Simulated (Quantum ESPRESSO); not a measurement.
# AlO (Pm-3m) in Quantum ESPRESSO: notebook, part 3 of 3

Quantum ESPRESSO 7.5. Earlier steps stand in the parts before.

### 5 Phonons, PBEsol, target pressure 50 GPa, at which the enthalpy is minimised

Contents of pw.in:

```
&CONTROL
  calculation = 'scf'
  prefix = 'pwscf'
  outdir = './tmp'
  pseudo_dir = './pseudo'
  tprnfor = .true.
  tstress = .true.
  disk_io = 'low'
/
&SYSTEM
  ibrav = 0
  nat = 2
  ntyp = 2
  ecutwfc = 45
  ecutrho = 360
  nbnd = 10
  occupations = 'smearing'
  smearing = 'mv'
  degauss = 0.01469973
/
&ELECTRONS
  conv_thr = 4d-10
  electron_maxstep = 120
  mixing_beta = 0.5
/
ATOMIC_SPECIES
Al    26.9815 al_pbesol_v1.uspp.F.UPF
O     15.9990 o_pbesol_v1.2.uspp.F.UPF
CELL_PARAMETERS angstrom
   2.7691900000    0.0000000000    0.0000000000
   0.0000000000    2.7691900000    0.0000000000
   0.0000000000    0.0000000000    2.7691900000
ATOMIC_POSITIONS angstrom
Al     1.3845950000    1.3845950000    1.3845950000
O      0.0000000000    0.0000000000    0.0000000000
K_POINTS automatic
10 10 10 0 0 0
```

Contents of relax.in:

```
&CONTROL
  calculation = 'vc-relax'
  prefix = 'pwscf'
  outdir = './tmp'
  pseudo_dir = './pseudo'
  tprnfor = .true.
  tstress = .true.
  disk_io = 'low'
  nstep = 40
  forc_conv_thr = 0.0001
  etot_conv_thr = 1d-06
/
&SYSTEM
  ibrav = 0
  nat = 2
  ntyp = 2
  ecutwfc = 45
  ecutrho = 360
  nbnd = 10
  occupations = 'smearing'
  smearing = 'mv'
  degauss = 0.01469973
/
&ELECTRONS
  conv_thr = 4d-10
  electron_maxstep = 120
  mixing_beta = 0.5
/
&IONS
  ion_dynamics = 'bfgs'
/
&CELL
  cell_dynamics = 'bfgs'
  press = 500
  press_conv_thr = 0.2
/
ATOMIC_SPECIES
Al    26.9815 al_pbesol_v1.uspp.F.UPF
O     15.9990 o_pbesol_v1.2.uspp.F.UPF
CELL_PARAMETERS angstrom
   2.7691900000    0.0000000000    0.0000000000
   0.0000000000    2.7691900000    0.0000000000
   0.0000000000    0.0000000000    2.7691900000
ATOMIC_POSITIONS angstrom
Al     1.3845950000    1.3845950000    1.3845950000
O      0.0000000000    0.0000000000    0.0000000000
K_POINTS automatic
10 10 10 0 0 0
```

Contents of scf2.in:

```
&CONTROL
  calculation = 'scf'
  prefix = 'pwscf'
  outdir = './tmp'
  pseudo_dir = './pseudo'
  tprnfor = .true.
  tstress = .true.
  disk_io = 'low'
/
&SYSTEM
  ibrav = 0
  nat = 2
  ntyp = 2
  ecutwfc = 45
  ecutrho = 360
  nbnd = 10
  occupations = 'smearing'
  smearing = 'mv'
  degauss = 0.01469973
/
&ELECTRONS
  conv_thr = 1d-13
  electron_maxstep = 120
  mixing_beta = 0.5
  startingpot = 'file'
  startingwfc = 'file'
/
ATOMIC_SPECIES
Al    26.9815 al_pbesol_v1.uspp.F.UPF
O     15.9990 o_pbesol_v1.2.uspp.F.UPF
CELL_PARAMETERS angstrom
   2.5377086543    0.0000000000    0.0000000000
   0.0000000000    2.5377086543    0.0000000000
   0.0000000000    0.0000000000    2.5377086543
ATOMIC_POSITIONS angstrom
Al     1.2688543272    1.2688543272    1.2688543272
O      0.0000000000    0.0000000000    0.0000000000
K_POINTS automatic
10 10 10 0 0 0
```

Contents of ph.in:

```
phonons of AlO
&INPUTPH
  prefix = 'pwscf'
  outdir = './tmp'
  tr2_ph = 1d-18
  fildyn = 'dyn'
  niter_ph = 90
  alpha_mix(1) = 0.4
/
0.0000000000 0.0000000000 0.0000000000
```

Contents of dynmat.in:

```
&INPUT
  fildyn = 'dyn'
  asr = 'crystal'
  filout = 'dynmat.disp'
  fileig = 'dynmat.eig'
/
```

Potentials or basis: GBRV 1.5 PBEsol.

Started as:

```bash
> OMP_NUM_THREADS=1 pw.x -in pw.in > pw.out
> OMP_NUM_THREADS=1 pw.x -in relax.in > relax.out
> OMP_NUM_THREADS=1 pw.x -in scf2.in > scf2.out
> OMP_NUM_THREADS=1 ph.x -in ph.in > ph.out
> OMP_NUM_THREADS=1 dynmat.x -in dynmat.in > dynmat.out
```

pw.out:

```text
This program is part of the open-source Quantum ESPRESSO suite
     for quantum simulation of materials; please cite
[... 9 lines left out ...]
     --------------------
     sticks:   dense  smooth     PW     G-vecs:    dense   smooth      PW
     Sum         777     385    137                16519     5743    1141

     Using Slab Decomposition

     bravais-lattice index     =            0
     lattice parameter (alat)  =       5.2330  a.u.
     unit-cell volume          =     143.3029 (a.u.)^3
     number of atoms/cell      =            2
     number of atomic types    =            2
     number of electrons       =         9.00
     number of Kohn-Sham states=           10
     kinetic-energy cutoff     =      45.0000  Ry
     charge density cutoff     =     360.0000  Ry
     scf convergence threshold =      4.0E-10
     mixing beta               =       0.5000
     number of iterations used =            8  plain     mixing
     Exchange-correlation= SLA  PW   PSX  PSC
[... 197 lines left out ...]
          k = 0.0000 0.0000 0.0000 (   739 PWs)   bands (ev):

   -10.9440   5.2350   5.7225   5.7225   5.7225  15.7791  15.7791  21.0991
    21.0991  21.0991
[... 268 lines left out ...]
    -8.5367   3.5052   3.5052   3.9596  10.2072  11.1932  11.1932  15.3739
    22.3537  22.8047

          k =-0.5000-0.5000-0.5000 (   720 PWs)   bands (ev):

    -8.4712   3.7090   3.7090   3.7090  10.7709  10.7709  10.7709  14.5155
    22.7785  22.7785

     the Fermi energy is    10.1421 ev

!    total energy              =     -38.85390903 Ry
     estimated scf accuracy    <          2.2E-10 Ry
     smearing contrib. (-TS)   =      -0.00050250 Ry
     internal energy E=F+TS    =     -38.85340653 Ry

     The total energy is F=E-TS. E is the sum of the following terms:
     one-electron contribution =      -7.35218128 Ry
     hartree contribution      =       9.79881937 Ry
     xc contribution           =     -11.38455412 Ry
     ewald contribution        =     -29.91549050 Ry

     convergence has been achieved in  11 iterations

     Forces acting on atoms (cartesian axes, Ry/au):

     atom    1 type  1   force =     0.00000000    0.00000000    0.00000000
     atom    2 type  2   force =     0.00000000    0.00000000    0.00000000

     Total force =     0.000000     Total SCF correction =     0.000000

     Computing stress (Cartesian axis) and pressure

          total   stress  (Ry/bohr**3)                   (kbar)     P=      -41.86
  -0.00028453   0.00000000   0.00000000          -41.86        0.00        0.00
   0.00000000  -0.00028453   0.00000000            0.00      -41.86        0.00
   0.00000000   0.00000000  -0.00028453            0.00        0.00      -41.86

=------------------------------------------------------------------------------=
   JOB DONE.
=------------------------------------------------------------------------------=
```

scf2.out:

```text
This program is part of the open-source Quantum ESPRESSO suite
     for quantum simulation of materials; please cite
[... 9 lines left out ...]
     --------------------
     sticks:   dense  smooth     PW     G-vecs:    dense   smooth      PW
     Sum         665     333    109                12797     4457     895
[... 467 lines left out ...]
   0.00340769   0.00000000   0.00000000          501.29        0.00        0.00
   0.00000000   0.00340769   0.00000000            0.00      501.29        0.00
   0.00000000   0.00000000   0.00340769            0.00        0.00      501.29

=------------------------------------------------------------------------------=
   JOB DONE.
=------------------------------------------------------------------------------=
```

Wall time 44 s (1 thread of AMD EPYC 9R45 (Zen 5), shared host); peak memory 0.07 GiB.

Results:

| Item | Value |
| --- | --- |
| Free energy | -528.0861 eV |
| Relaxed volume | 8.17 Å³/atom |
| Relaxed cell | a = 2.538 Å, b = 2.538 Å, c = 2.538 Å, α = 90.00°, β = 90.00°, γ = 90.00° |
| Space group after relaxing (to 0.05 Å) | Pm-3m (No. 221) |
| Pressure after relaxing | 50.1 GPa |
| Band gap on the k mesh | none (metal or under the smearing width) |
| Highest phonon frequency at Γ | -8 cm⁻¹ |
| Most unstable mode | 437i cm⁻¹ |

Step by step:
| step | energy change (eV) | largest force (eV/Å) | pressure (GPa) | volume (Å³) |
| --- | --- | --- | --- | --- |
| 1 | 0.0000 | 0.0000 | -4.19 | 21.24 |
| 2 | 0.6946 | 0.0000 | 58.75 | 15.89 |
| 3 | 0.5040 | 0.0000 | 47.74 | 16.47 |
| 4 | 0.5410 | 0.0000 | 49.94 | 16.35 |
| 5 | 0.5420 | 0.0000 | 50.00 | 16.34 |

Final structure:
```
Al O
1.0
     2.53771    0.00000    0.00000
     0.00000    2.53771    0.00000
     0.00000    0.00000    2.53771
Al O
1 1
Direct
  0.50000 0.50000 0.50000
  0.00000 0.00000 0.00000
```

Levels at points of the mesh, in eV from the Fermi level:
```tsv
k point	band 2	band 3	band 4	band 5	band 6	band 7	band 8	band 9
(0.00, 0.00, 0.00)	-6.29	-6.29	-6.29	-4.30	4.59	4.59	13.32	13.32
(0.00, 0.00, -0.50)	-13.41	-5.58	-5.58	0.50	3.19	8.45	10.90	10.90
(0.00, -0.50, -0.50)	-10.98	-10.98	-4.87	-3.02	5.91	5.91	8.54	13.89
(-0.50, -0.50, -0.50)	-9.16	-9.16	-9.16	-0.14	-0.14	-0.14	6.88	14.36
```

Phonon frequencies in cm⁻¹ (negative: imaginary):
| q point | frequencies |
| --- | --- |
| (0.000, 0.000, 0.000) | -437 -437 -437 -8 -8 -8 |

Optical modes at Γ, degenerate ones joined:
```
cm⁻¹  components  symmetry  active in
437i           3       T1u         IR
```

Caveat: the mesh is thin for the phonons of a metal; some modes are imaginary; the volume moved by over 15 % at a fixed basis, so the end points are rough; the cell is more than 3 GPa from zero pressure, which shifts response properties; an odd number of electrons without spin polarisation forces a metal; a magnetic or distorted state may lie lower.

### 6 Phonons, PBEsol, target pressure 80 GPa, at which the enthalpy is minimised

pw.in is that of step 5.

relax.in, as its differences from that of step 5:

```diff
@@ -33,3 +33,3 @@
   cell_dynamics = 'bfgs'
-  press = 500
+  press = 800
   press_conv_thr = 0.2
```

scf2.in, as its differences from that of step 5:

```diff
@@ -31,7 +31,7 @@
 CELL_PARAMETERS angstrom
-   2.5377086543    0.0000000000    0.0000000000
-   0.0000000000    2.5377086543    0.0000000000
-   0.0000000000    0.0000000000    2.5377086543
+   2.4647364947    0.0000000000    0.0000000000
+   0.0000000000    2.4647364947    0.0000000000
+   0.0000000000    0.0000000000    2.4647364947
 ATOMIC_POSITIONS angstrom
-Al     1.2688543272    1.2688543272    1.2688543272
+Al     1.2323682474    1.2323682474    1.2323682474
 O      0.0000000000    0.0000000000    0.0000000000
```

ph.in is that of step 5.

dynmat.in is that of step 5.

Potentials or basis: GBRV 1.5 PBEsol.

Started as:

```bash
> OMP_NUM_THREADS=1 pw.x -in pw.in > pw.out
> OMP_NUM_THREADS=1 pw.x -in relax.in > relax.out
> OMP_NUM_THREADS=1 pw.x -in scf2.in > scf2.out
> OMP_NUM_THREADS=1 ph.x -in ph.in > ph.out
> OMP_NUM_THREADS=1 dynmat.x -in dynmat.in > dynmat.out
```

pw.out:

```text
This program is part of the open-source Quantum ESPRESSO suite
     for quantum simulation of materials; please cite
[... 9 lines left out ...]
     --------------------
     sticks:   dense  smooth     PW     G-vecs:    dense   smooth      PW
     Sum         777     385    137                16519     5743    1141

     Using Slab Decomposition

     bravais-lattice index     =            0
     lattice parameter (alat)  =       5.2330  a.u.
     unit-cell volume          =     143.3029 (a.u.)^3
     number of atoms/cell      =            2
     number of atomic types    =            2
     number of electrons       =         9.00
     number of Kohn-Sham states=           10
     kinetic-energy cutoff     =      45.0000  Ry
     charge density cutoff     =     360.0000  Ry
     scf convergence threshold =      4.0E-10
     mixing beta               =       0.5000
     number of iterations used =            8  plain     mixing
     Exchange-correlation= SLA  PW   PSX  PSC
                           (   1   4  10   8   0   0   0)

     celldm(1)=   5.233011  celldm(2)=   0.000000  celldm(3)=   0.000000
     celldm(4)=   0.000000  celldm(5)=   0.000000  celldm(6)=   0.000000

     crystal axes: (cart. coord. in units of alat)
               a(1) = (   1.000000   0.000000   0.000000 )
               a(2) = (   0.000000   1.000000   0.000000 )
               a(3) = (   0.000000   0.000000   1.000000 )

     reciprocal axes: (cart. coord. in units 2 pi/alat)
               b(1) = (  1.000000  0.000000  0.000000 )
               b(2) = (  0.000000  1.000000  0.000000 )
               b(3) = (  0.000000  0.000000  1.000000 )

     PseudoPot. # 1 for Al read from file:
     al_pbesol_v1.uspp.F.UPF
     Pseudo is Ultrasoft + core correction, Zval =  3.0
     Generated by new atomic code, or converted to UPF format
     Using radial grid of  893 points,  3 beta functions with:
                l(1) =   0
                l(2) =   1
                l(3) =   2
     Q(r) pseudized with  8 coefficients,  rinner =    0.900   0.900   0.900
                                                       0.900   0.900

     PseudoPot. # 2 for O  read from file:
     o_pbesol_v1.2.uspp.F.UPF
     Pseudo is Ultrasoft + core correction, Zval =  6.0
     Generated by new atomic code, or converted to UPF format
     Using radial grid of  737 points,  5 beta functions with:
                l(1) =   0
                l(2) =   0
                l(3) =   1
                l(4) =   1
                l(5) =   2
     Q(r) pseudized with  8 coefficients,  rinner =    0.900   0.900   0.900
                                                       0.900   0.900

     atomic species   valence    mass     pseudopotential
     Al                3.00    26.98150     Al( 1.00)
     O                 6.00    15.99900     O ( 1.00)

     48 Sym. Ops., with inversion, found

   Cartesian axes

     site n.     atom                  positions (alat units)
         1        Al     tau(   1) = (   0.5000000   0.5000000   0.5000000  )
         2        O      tau(   2) = (   0.0000000   0.0000000   0.0000000  )

     number of k points=    56  Marzari-Vanderbilt smearing, width (Ry)=  0.0147
                       cart. coord. in units 2pi/alat
        k(    1) = (   0.0000000   0.0000000   0.0000000), wk =   0.0020000
        k(    2) = (   0.0000000   0.0000000   0.1000000), wk =   0.0120000
        k(    3) = (   0.0000000   0.0000000   0.2000000), wk =   0.0120000
        k(    4) = (   0.0000000   0.0000000   0.3000000), wk =   0.0120000
        k(    5) = (   0.0000000   0.0000000   0.4000000), wk =   0.0120000
        k(    6) = (   0.0000000   0.0000000  -0.5000000), wk =   0.0060000
[... 48 lines left out ...]
        k(   55) = (   0.4000000  -0.5000000  -0.5000000), wk =   0.0120000
        k(   56) = (  -0.5000000  -0.5000000  -0.5000000), wk =   0.0020000

     Dense  grid:    16519 G-vectors     FFT dimensions: (  32,  32,  32)

     Smooth grid:     5743 G-vectors     FFT dimensions: (  24,  24,  24)

     Initial potential from superposition of free atoms

     starting charge       8.9976, renormalised to       9.0000
     Starting wfcs are    8 randomized atomic wfcs +    2 random wfcs

     Self-consistent Calculation

     iteration #  1     ecut=    45.00 Ry     beta= 0.50
     Davidson diagonalization with overlap
     ethr =  1.00E-02,  avg # of iterations =  4.6

     total energy              =     -38.73840510 Ry
     estimated scf accuracy    <       0.29521932 Ry

     iteration #  2     ecut=    45.00 Ry     beta= 0.50
     Davidson diagonalization with overlap
     ethr =  3.28E-03,  avg # of iterations =  1.9
[... 57 lines left out ...]
     total energy              =     -38.85390903 Ry
     estimated scf accuracy    <          8.9E-10 Ry

     iteration # 11     ecut=    45.00 Ry     beta= 0.50
     Davidson diagonalization with overlap
     ethr =  9.84E-12,  avg # of iterations =  1.7

     End of self-consistent calculation

          k = 0.0000 0.0000 0.0000 (   739 PWs)   bands (ev):

   -10.9440   5.2350   5.7225   5.7225   5.7225  15.7791  15.7791  21.0991
    21.0991  21.0991

          k = 0.0000 0.0000 0.1000 (   743 PWs)   bands (ev):

   -10.8571   4.0471   5.7731   5.7731   6.6943  15.6424  15.9543  20.9964
    20.9964  21.5616
[... 258 lines left out ...]
    -8.6044   3.2794   3.6191   3.9165  10.2968  11.1102  11.5686  16.0828
    22.1247  22.6955

          k = 0.4000-0.5000-0.5000 (   704 PWs)   bands (ev):

    -8.5367   3.5052   3.5052   3.9596  10.2072  11.1932  11.1932  15.3739
    22.3537  22.8047

          k =-0.5000-0.5000-0.5000 (   720 PWs)   bands (ev):

    -8.4712   3.7090   3.7090   3.7090  10.7709  10.7709  10.7709  14.5155
    22.7785  22.7785

     the Fermi energy is    10.1421 ev

!    total energy              =     -38.85390903 Ry
     estimated scf accuracy    <          2.2E-10 Ry
     smearing contrib. (-TS)   =      -0.00050250 Ry
     internal energy E=F+TS    =     -38.85340653 Ry

     The total energy is F=E-TS. E is the sum of the following terms:
     one-electron contribution =      -7.35218128 Ry
     hartree contribution      =       9.79881937 Ry
     xc contribution           =     -11.38455412 Ry
     ewald contribution        =     -29.91549050 Ry

     convergence has been achieved in  11 iterations

     Forces acting on atoms (cartesian axes, Ry/au):

     atom    1 type  1   force =     0.00000000    0.00000000    0.00000000
     atom    2 type  2   force =     0.00000000    0.00000000    0.00000000

     Total force =     0.000000     Total SCF correction =     0.000000

     Computing stress (Cartesian axis) and pressure

          total   stress  (Ry/bohr**3)                   (kbar)     P=      -41.86
  -0.00028453   0.00000000   0.00000000          -41.86        0.00        0.00
   0.00000000  -0.00028453   0.00000000            0.00      -41.86        0.00
   0.00000000   0.00000000  -0.00028453            0.00        0.00      -41.86

=------------------------------------------------------------------------------=
   JOB DONE.
=------------------------------------------------------------------------------=
```

relax.out:

```text
This program is part of the open-source Quantum ESPRESSO suite
     for quantum simulation of materials; please cite
[... 9 lines left out ...]
     --------------------
     sticks:   dense  smooth     PW     G-vecs:    dense   smooth      PW
     Sum         777     385    137                16519     5743    1141
[... 2993 lines left out ...]
   0.00544185   0.00000000   0.00000000          800.52        0.00        0.00
   0.00000000   0.00544185   0.00000000            0.00      800.52        0.00
   0.00000000   0.00000000   0.00544185            0.00        0.00      800.52

=------------------------------------------------------------------------------=
   JOB DONE.
=------------------------------------------------------------------------------=
```

scf2.out:

```text
This program is part of the open-source Quantum ESPRESSO suite
     for quantum simulation of materials; please cite
[... 9 lines left out ...]
     --------------------
     sticks:   dense  smooth     PW     G-vecs:    dense   smooth      PW
     Sum         621     305    109                11633     4067     847
[... 467 lines left out ...]
   0.00544185   0.00000000   0.00000000          800.52        0.00        0.00
   0.00000000   0.00544185   0.00000000            0.00      800.52        0.00
   0.00000000   0.00000000   0.00544185            0.00        0.00      800.52

=------------------------------------------------------------------------------=
   JOB DONE.
=------------------------------------------------------------------------------=
```

It took 37 s on 1 thread of AMD EPYC 9R45 (Zen 5), shared host; peak memory 0.07 GiB.

What came out:

```
Free energy                            : -527.5359 eV
Relaxed volume                         : 7.49 Å³/atom
Relaxed cell                           : a = 2.465 Å, b = 2.465 Å, c = 2.465 Å, α = 90.00°, β = 90.00°, γ = 90.00°
Space group after relaxing (to 0.05 Å) : Pm-3m (No. 221)
Pressure after relaxing                : 80.1 GPa
Band gap on the k mesh                 : none (metal or under the smearing width)
Highest phonon frequency at Γ          : -9 cm⁻¹
Most unstable mode                     : 442i cm⁻¹
```

The path:
```
step  energy change (eV)  largest force (eV/Å)  pressure (GPa)  volume (Å³)
   1              0.0000                0.0000           -4.19        21.24
   2              2.1416                0.0000          132.90        13.36
   3              0.8119                0.0000           65.21        15.59
   4              1.0562                0.0000           78.20        15.04
   5              1.0922                0.0000           80.10        14.97
   6              1.0903                0.0000           80.00        14.97
```

Final structure:
```
Al O
1.0
     2.46474    0.00000    0.00000
     0.00000    2.46474    0.00000
     0.00000    0.00000    2.46474
Al O
1 1
Direct
  0.50000 0.50000 0.50000
  0.00000 0.00000 0.00000
```

Phonon frequencies in cm⁻¹ (negative: imaginary):
| q point | frequencies |
| --- | --- |
| (0.000, 0.000, 0.000) | -442 -442 -442 -9 -9 -9 |

Optical modes at Γ, degenerate ones joined:
```
cm⁻¹  components  symmetry  active in
442i           3       T1u         IR
```

Caveat: the mesh is thin for the phonons of a metal; some modes are imaginary; the volume moved by over 15 % at a fixed basis, so the end points are rough; the cell is more than 3 GPa from zero pressure, which shifts response properties; an odd number of electrons without spin polarisation forces a metal; a magnetic or distorted state may lie lower.

### 7 The runs side by side

```tsv
cell	gap on the mesh (eV)	pressure (GPa)
relaxed	none	0.0
relaxed to 10 GPa	none	10.1
relaxed to 25 GPa	none	25.1
relaxed to 50 GPa	none	50.1
relaxed to 80 GPa	none	80.1
```

Alike in all rows: task phonons; level PBEsol; potentials or basis GBRV 1.5 PBEsol; no spin polarisation; k mesh 10 × 10 × 10; cutoff (eV) 612; smearing cold 0.2 eV.

Caveats: the mesh is thin for the phonons of a metal; some modes are imaginary; an odd number of electrons without spin polarisation forces a metal; a magnetic or distorted state may lie lower; the cell is more than 3 GPa from zero pressure, which shifts response properties (some runs); the volume moved by over 15 % at a fixed basis, so the end points are rough (some runs).

Absolute energies hang on the potentials; compare differences alone.
